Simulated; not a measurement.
Level of theory: DFT PBE, scalar-relativistic, plane waves, PAW. Settings: cutoff 420 eV, Γ-centred meshes spaced at most about 0.3 Å⁻¹, and about 0.25 Å⁻¹ or finer for metals (2π included), Gaussian smearing. No spin polarisation.

Temperature and zero-point effects are left out.

Question: Order these relaxed structures of Lu2ZrO4 by energy, lowest first, with the energy over the lowest of them.
A.

```xyz
7
Lattice="3.1934 0.0000 0.0000 0.0000 4.1007 0.0000 0.0000 0.0000 7.6397" Properties=species:S:1:pos:R:3 pbc="T T T"
Lu    0.0000    0.0000    6.3042
Lu    1.5967    2.0503    0.9821
Zr    0.0000    0.0000    3.0821
O     0.0000    0.0000    0.9655
O     0.0000    2.0503    6.9708
O     1.5967    0.0000    4.7635
O     0.0000    2.0503    2.6778
```

B.

```xyz
14
Lattice="5.8442 0.0000 0.0000 0.0000 9.7842 0.0000 0.0000 0.0000 3.3011" Properties=species:S:1:pos:R:3 pbc="T T T"
Lu    2.8438    8.0414    1.6505
Lu    3.0004    1.7428    1.6505
Lu    0.0783    3.1493    1.6505
Lu    5.7660    6.6349    1.6505
Zr    2.9221    4.8921    0.0000
Zr    0.0000    0.0000    0.0000
O     4.0390    6.7904    0.0000
O     1.8052    2.9938    0.0000
O     2.0181    5.8764    1.6505
O     3.8261    3.9078    1.6505
O     1.1169    7.8859    0.0000
O     4.7273    1.8983    0.0000
O     4.9402    8.7999    1.6505
O     0.9040    0.9843    1.6505
```

C.

```xyz
7
Lattice="3.6550 0.0000 0.0000 -1.8275 3.1653 0.0000 0.0000 0.0000 8.8182" Properties=species:S:1:pos:R:3 pbc="T T T"
Lu    1.8275    1.0551    5.8790
Lu    0.0000    2.1102    2.9392
Zr    0.0000    0.0000    0.0000
O     1.8275    1.0551    8.0474
O     0.0000    2.1102    0.7708
O     1.8275    1.0551    3.4611
O     0.0000    2.1102    5.3570
```

Answer: C (0 meV/atom), B (56 meV/atom), A (114 meV/atom). Forms: C P-3m1; B Pbam; A Pmm2. Counting O atoms around Lu and Zr (those within 1.25 times the shortest such distance or 1.15 times the sum of covalent radii; a plus sign parts nearer from farther groups; a slash parts the counts of unlike sites): C has Lu 4+1, Zr 6; B has Lu 6, Zr 6; A has Lu 5/4+4, Zr 3+2. All come from invented guesses.

Cells relaxed within their symmetry can be saddle points. Some types were kept out of the candidates beforehand, so the set may lack a known form.
